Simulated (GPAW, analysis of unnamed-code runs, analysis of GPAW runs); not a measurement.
# Charge-transition level of the Co on the Ga site in GaAs (PBE) (GPAW), part 2 of 4

Subject: Co on the Ga site in GaAs. Wanted: its charge-transition level, in one set-up (PBE, plane waves 500 eV, 32-site cell, PBE lattice, k: the single point 1/4 1/4 1/4 then 2x2x2 shifted, no spin, dielectric constants 10.9 and 12.9 (handbook)). The model is a cell of 32 host atoms with 1 Ga taken out and 1 Co put in. The level is the Fermi energy at which two charge states have equal formation energy, after a correction for the images of the charge.

GPAW 26.7.0; PBE, plane waves 500 eV, 32-site cell, PBE lattice, k: the single point 1/4 1/4 1/4 then 2x2x2 shifted, no spin, dielectric constants 10.9 and 12.9 (handbook).

So far: The structure; Relaxation, charge 0.

### Step 3. Single point, charge 0

The relaxed structure is kept, and the final numbers are taken at the final level and k-points.

This step: GPAW plane-wave PAW DFT, PBE; single point of a defect supercell.

Input file run.py:

```python
import numpy as np
from ase.io import read, write
from ase.parallel import parprint, world
from gpaw import GPAW, PW

atoms = read('POSCAR')
calc = GPAW(mode=PW(500),
            xc='PBE',
            kpts={'size': (2, 2, 2), 'gamma': False},
            occupations={'name': 'fermi-dirac', 'width': 0.01},
            nbands=77,
            convergence={'density': 1e-05, 'bands': 74},
            maxiter=150,
            symmetry={'point_group': False},
            txt='gpaw.txt')
atoms.calc = calc
energy = atoms.get_potential_energy()
forces = atoms.get_forces()
parprint(f'Energy: {energy:.6f} eV, largest force {np.linalg.norm(forces, axis=1).max():.4f} eV/A')
calc.write('gs.gpw')
write('final.xyz', atoms)
for s in range(calc.get_number_of_spins()):
    parprint('Levels (eV), spin', s, calc.get_eigenvalues(kpt=0, spin=s)[-16:].round(3))
field = calc.get_electrostatic_potential()
if world.rank == 0:
    np.save('potential.npy', field)
field = calc.get_pseudo_density()
if world.rank == 0:
    np.save('density.npy', field)
```

Input file POSCAR:

```
Ga Co Ga As
 1.0000000000000000
    -5.7666910817914703    5.7666910817914712   -5.7666910817914774
     5.7666910817914729    5.7666910817914792    5.7666910817914951
     5.7666910817914765   -5.7666910817914800   -5.7666910817914951
 Ga  Co  Ga  As 
   6   1   9  16
Direct
  0.0038100844467594  0.0066475730113310  0.0039638936221461
  0.0031272049680168  0.2540729162042849  0.7550492237651377
  0.0021734205668785  0.5010920984000944  0.4972656605543644
[... 2 atom lines left out ...]
  0.2507577984480439  0.2530447459909156  0.4986222305334115
  0.2501998363594979  0.5011303603768277  0.2505441291214716
[... 2 atom lines left out ...]
  0.4977216022656002  0.2529852075146677  0.2512271377904174
  0.4972054665895634  0.5012100204441841  0.0030172250868341
[... 2 atom lines left out ...]
  0.7546838443872401  0.2542851817795751  0.0034699613203113
[... 4 atom lines left out ...]
  0.0175280795461999  0.5015330367066440  0.2497597703035906
[... 2 atom lines left out ...]
  0.2514052347242458  0.2695203606289174  0.2521503899508830
  0.2494692241348718  0.5013971450854549  0.0178820823826701
[... 4 atom lines left out ...]
  0.4832620857391672  0.7330669477593603  0.4833008844188304
[... 3 atom lines left out ...]
  0.7502406377655259  0.7504836341355616  0.2508451665752520
```

Launch:

```sh
> OMP_NUM_THREADS=1 mpirun -n 4 gpaw python run.py > stdout
```

Log:

```text
__  _  _
 | _ |_)|_||  |
 |__||  | ||/\| - 26.7.0

Input parameters:
  mode=PW(ecut=500.0),
  convergence={'density': 1e-05, 'bands': 74},
  kpts=MonkhorstPack(size=(2, 2, 2), gamma=False),
  maxiter=150,
  nbands=77,
  occupations=Occupations(name='fermi-dirac', width=0.01),
  symmetry=Symmetry(point_group=False),
  xc=XC(name='PBE')

Diagonalizing LCAO Hamiltonian
Converting LCAO to pw mode

                               Ga As

                                    Ga
                           As
                        Ga
                             As As
                             Co
                 Ga As         Ga As
                     Ga  As        Ga
                      Ga            Ga As
             As            As As
                            Ga
                  As            As
               Ga            Ga  Ga
                       As
                    Ga
                         As As
                          Ga

Atoms  # Å, Bohr magnetons
|    | symbol |         x |         y |         z |    initial magnetic moments |
|----|--------|-----------|-----------|-----------|-----------------------------|
|  0 |     Ga |  0.039221 |  0.037448 | -0.006496 | ( 0.0000,  0.0000,  0.0000) |
|  1 |     Ga |  5.801262 | -2.870942 | -2.907009 | ( 0.0000,  0.0000,  0.0000) |
|  2 |     Ga |  5.744687 |  0.034599 |  0.009532 | ( 0.0000,  0.0000,  0.0000) |
|  3 |     Ga |  5.754201 |  2.882710 |  2.861429 | ( 0.0000,  0.0000,  0.0000) |
|  4 |     Ga |  2.889179 | -2.877546 | -5.769071 | ( 0.0000,  0.0000,  0.0000) |
|  5 |     Ga |  2.888588 |  0.029873 | -2.862212 | ( 0.0000,  0.0000,  0.0000) |
|  6 |     Co |  2.891849 |  2.887879 |  0.002228 | ( 0.0000,  0.0000,  0.0000) |
|  7 |     Ga |  2.885979 |  5.745840 |  2.863138 | ( 0.0000,  0.0000,  0.0000) |
|  8 |     Ga | -0.022943 | -0.021988 | -5.773075 | ( 0.0000,  0.0000,  0.0000) |
|  9 |     Ga |  0.037430 |  2.880345 | -2.860068 | ( 0.0000,  0.0000,  0.0000) |
| 10 |     Ga |  0.040492 |  5.740154 |  0.005694 | ( 0.0000,  0.0000,  0.0000) |
| 11 |     Ga |  5.749732 |  2.897757 | -2.858306 | ( 0.0000,  0.0000,  0.0000) |
| 12 |     Ga | -2.874777 |  2.889838 | -5.764416 | ( 0.0000,  0.0000,  0.0000) |
| 13 |     Ga | -2.865634 |  5.798402 | -2.905655 | ( 0.0000,  0.0000,  0.0000) |
| 14 |     Ga |  2.894248 |  2.886999 | -5.765487 | ( 0.0000,  0.0000,  0.0000) |
| 15 |     Ga |  2.900393 |  5.747043 | -2.860554 | ( 0.0000,  0.0000,  0.0000) |
| 16 |     As |  4.338394 | -4.321316 | -4.320783 | ( 0.0000,  0.0000,  0.0000) |
| 17 |     As |  4.338882 | -1.431975 | -1.445005 | ( 0.0000,  0.0000,  0.0000) |
| 18 |     As |  4.231395 |  1.552978 |  1.350820 | ( 0.0000,  0.0000,  0.0000) |
| 19 |     As |  4.343703 |  4.336990 |  4.324995 | ( 0.0000,  0.0000,  0.0000) |
| 20 |     As |  1.445854 | -1.430222 | -4.321603 | ( 0.0000,  0.0000,  0.0000) |
| 21 |     As |  1.558538 |  1.549944 | -1.349609 | ( 0.0000,  0.0000,  0.0000) |
| 22 |     As |  1.555911 |  4.226894 |  1.349670 | ( 0.0000,  0.0000,  0.0000) |
| 23 |     As |  7.209904 |  1.440925 | -1.446659 | ( 0.0000,  0.0000,  0.0000) |
| 24 |     As | -1.429610 |  1.442032 | -4.317231 | ( 0.0000,  0.0000,  0.0000) |
| 25 |     As | -1.426212 |  4.332841 | -1.447095 | ( 0.0000,  0.0000,  0.0000) |
| 26 |     As |  4.344853 |  1.438812 | -4.322635 | ( 0.0000,  0.0000,  0.0000) |
| 27 |     As |  4.227594 |  4.227147 | -1.346499 | ( 0.0000,  0.0000,  0.0000) |
| 28 |     As | -4.320691 |  4.338331 | -4.318213 | ( 0.0000,  0.0000,  0.0000) |
| 29 |     As |  1.444096 |  1.439792 | -7.209582 | ( 0.0000,  0.0000,  0.0000) |
| 30 |     As |  1.444545 |  4.337363 | -4.322693 | ( 0.0000,  0.0000,  0.0000) |
| 31 |     As |  1.447948 |  7.207667 | -1.445145 | ( 0.0000,  0.0000,  0.0000) |

Unit cell  # Å
| periodic |         x |         y |         z |  lengths |     angles |
|----------|-----------|-----------|-----------|----------|------------|
|      yes | -5.766691 |  5.766691 | -5.766691 | 9.988202 | 109.471221 |
|      yes |  5.766691 |  5.766691 |  5.766691 | 9.988202 | 109.471221 |
|      yes |  5.766691 | -5.766691 | -5.766691 | 9.988202 | 109.471221 |

Number of symmetries: 1
Symmetry operations  # r_c * U_cc + t_c -> r_c
|   | kind |            matrix            |
|---|------|------------------------------|
| 0 |  E   |  1, 0, 0,  0, 1, 0,  0, 0, 1 |

BZ-sampling:
  Number of BZ points: 8
  Number of IBZ points: 4

  Monkhorst-Pack size: [2, 2, 2]
  Monkhorst-Pack shift: [0, 0, 0]

K-points  # in reciprocal-cell coordinates
|   |                                coordinates |     weight |
|---|--------------------------------------------|------------|
| 0 | (  0.25000000,  -0.25000000,  -0.25000000) | 0.25000000 |
| 1 | (  0.25000000,  -0.25000000,   0.25000000) | 0.25000000 |
| 2 | (  0.25000000,   0.25000000,  -0.25000000) | 0.25000000 |
| 3 | (  0.25000000,   0.25000000,   0.25000000) | 0.25000000 |

Plane wave coefficients: 19512
Cutoff: 500.0 eV

Spin-components: 1 (collinear spins)
Bands:           77
Projectors:      161
Spin-degeneracy: 2
Datatype:        complex128

Density:
  Valence electrons: 134.0
  Components: 1
  Grid points: [54 54 54]
  Charge: 0.0  # |e|

Potential:
  Grid points: [54 54 54]

species:
  Ga:
    name:    Gallium
    Z:       31.0
    valence: 3
    core:    28
    charge:  0.0  # [|e|]
    compensation charges:
      type: gauss
      rc: 0.37  # [Å]
      lmax: 2
    cutoffs:
      filter: 2.06  # [Å]
      core: 4.17  # [Å]
    projectors
    | kind |    occ | energy [eV] | rcut [Å] |
    |------|--------|-------------|----------|
    |   4s |  2.000 |      -8.945 |    1.164 |
    |   4p |  1.000 |      -2.580 |    1.164 |
    |    s |        |      18.266 |    1.164 |
    |    p |        |      24.631 |    1.164 |
    |    d |        |       0.000 |    1.164 |

    Using partial waves for Ga as LCAO basis

  Co:
    name:    Cobalt
    Z:       27.0
    valence: 9
    core:    18
    charge:  0.0  # [|e|]
    compensation charges:
      type: gauss
      rc: 0.32  # [Å]
      lmax: 2
    cutoffs:
      filter: 1.87  # [Å]
      core: 2.55  # [Å]
    projectors
    | kind |    occ | energy [eV] | rcut [Å] |
    |------|--------|-------------|----------|
    |   4s |  2.000 |      -5.469 |    1.005 |
    |   4p |  0.000 |      -1.277 |    1.058 |
    |   3d |  7.000 |      -8.205 |    1.005 |
    |    s |        |      21.742 |    1.005 |
    |    p |        |      25.934 |    1.058 |
    |    d |        |      19.007 |    1.005 |

    Using partial waves for Co as LCAO basis

  As:
    name:    Arsenic
    Z:       33.0
    valence: 5
    core:    28
    charge:  0.0  # [|e|]
    compensation charges:
      type: gauss
      rc: 0.33  # [Å]
      lmax: 2
    cutoffs:
      filter: 1.87  # [Å]
      core: 2.96  # [Å]
    projectors
    | kind |    occ | energy [eV] | rcut [Å] |
    |------|--------|-------------|----------|
    |   4s |  2.000 |     -14.487 |    1.058 |
    |   4p |  3.000 |      -5.196 |    1.058 |
    |    s |        |      12.725 |    1.058 |
    |    p |        |      22.016 |    1.058 |
    |    d |        |       0.000 |    1.058 |

    Using partial waves for As as LCAO basis

Reference energy: -1815220.360442  # eV

eigensolver:
  PPCG
  Converge bands: 74
  niter=2

density mixing:
  MSR1-Mixer
  Pratt-step length: 0.05
  Maximum mixing coefficient: 0.75
  Old densities: 10
  SVD Regularization: 0.005
  Good broyden scale: 1.0
  Trust region scale: 1.0
  Backstep threshold: 4.0
  History deletion threshold: 6.0
  Fourier metric: weight=20.0, sigma=0.015

occupation numbers:
  Fermi-Dirac:
    width: 0.0100  # eV

poisson solver:
  ecut: 4000.0  # eV

xc functional:
  name: PBE with 2 nearest neighbor stencil

convergence criteria:
- Maximum integral of absolute [dens]ity change: 1e-05 electrons / valence electron
- Maximum [total energy] change in last 3 cyles: 0.0005 eV / valence electron
- Maximum integral of absolute [eigenst]ate change: 4e-08 eV^2 / valence electron
maximum number of iterations: 150

SCF iterations
|iter     | |      energy | eigst |  dens |
|---------|-|-------------|-------|-------|
|iter:   1| | -138.978288 | -0.26 |       |
|iter:   2| | -136.586640 | -1.04 | -0.90 |
|iter:   3| | -136.147502 | -1.52 | -0.96 |
|iter:   4| | -135.569156 | -1.83 | -1.02 |
|iter:   5| | -135.568585 | -1.90 | -1.22 |
|iter:   6| | -135.545900c| -2.20 | -1.54 |
|iter:   7| | -135.512066c| -2.58 | -1.92 |
|iter:   8| | -135.510789c| -3.21 | -2.41 |
|iter:   9| | -135.510539c| -3.99 | -2.82 |
|iter:  10| | -135.510550c| -4.22 | -3.15 |
[... 86 further cycles ...]
|iter:  97| | -135.510547c| -7.15 |-14.28c|
|iter:  98| | -135.510547c| -7.20 |-14.13c|
|iter:  99| | -135.510547c| -7.25 |-14.14c|
|iter: 100| | -135.510547c| -7.31 |-14.42c|
|iter: 101| | -135.510547c| -7.34 |-14.34c|
|iter: 102| | -135.510547c| -7.18 |-14.25c|
|iter: 103| | -135.510547c| -7.33 |-14.30c|
|iter: 104| | -135.510547c| -7.36 |-14.49c|
|iter: 105| | -135.510547c| -7.39 |-14.36c|
|iter: 106| | -135.510547c| -7.48c|-14.42c|

Converged in 106 steps
Energy contributions relative to reference atoms: (reference = -1815220.360442)

Energy contributions:
  Kinetic:         290.178047
  Coulomb:        -263.709703
  Zero:              0.342166
  External:          0.000000
  Xc:             -162.314512
  Entropy:          -0.013090
  Spinorbit:         0.000000
  ----------------------------
  Free energy:    -135.517092
  Extrapolated:   -135.510547

dipole moment: (-103.493417, -104.520062, 78.431406)  # |e|*Ang

Fermi level: 4.543
Eigenvalues  # (at kpt = [0.250, -0.250, -0.250])
| band index |      eig [eV] | occ [0-2] |
|------------|---------------|-----------|
|          0 |        -7.738 |     2.000 |
|        ... |               |           |
|         59 |         3.161 |     2.000 |
|         60 |         3.163 |     2.000 |
|         61 |         3.263 |     2.000 |
|         62 |         3.513 |     2.000 |
|         63 |         3.518 |     2.000 |
|         64 |         3.552 |     2.000 |
|         65 |         3.803 |     2.000 |
|         66 |         4.274 |     2.000 |
|         67 |         4.554 |     0.497 |
[...]
|         71 |         6.290 |     0.000 |
|         72 |         6.303 |     0.000 |
|         73 |         6.443 |     0.000 |
|         74 |         6.532 |     0.000 |
|        ... |               |           |
|         76 |         7.005 |     0.000 |

No gap
No difference between direct/indirect transitions

Forces  # eV/Ang
|        x |        y |        z |
|----------|----------|----------|
|  0.00241 |  0.00141 |  0.01601 |  # Ga   0
| -0.00133 | -0.02335 |  0.02075 |  # Ga   1
|  0.00242 |  0.00073 | -0.01802 |  # Ga   2
|  0.00215 |  0.02315 |  0.01186 |  # Ga   3
|  0.00935 | -0.00336 |  0.00346 |  # Ga   4
|  0.02022 | -0.01068 | -0.00373 |  # Ga   5
|  0.00620 |  0.00261 | -0.00712 |  # Co   6
|  0.02404 |  0.00289 |  0.01087 |  # Ga   7
|  0.00341 | -0.00471 |  0.01625 |  # Ga   8
| -0.01143 |  0.02463 | -0.00916 |  # Ga   9
[...]
| -0.03843 | -0.04752 |  0.05764 |  # As  27
| -0.01854 | -0.01250 |  0.02263 |  # As  28
| -0.03221 | -0.02510 |  0.00153 |  # As  29
| -0.02412 |  0.02674 | -0.00792 |  # As  30
| -0.01743 |  0.01220 | -0.03088 |  # As  31

# Writing to gs.gpw (mode='')
```

Hardware: 4 MPI ranks of Arm Neoverse V2, shared host.

The run converged, but on settings that a careful run would not use, so its numbers are not the defect's.

(Continued in part 3 of 4.)

[Logs are printed without paths, hosts, clocks, repeated set-up lines and the standing remarks that a program may print on its own settings, such as how far it seeks lower states.]

[Hosts, paths, dates, database ids (printed as entryN), source tags and the programs' standing remarks are cut or masked in the printed files.]

[For some hosts the program warned that the k-mesh of the response run may be too coarse for force constants and the static dielectric constant; such warnings are not shown here.]
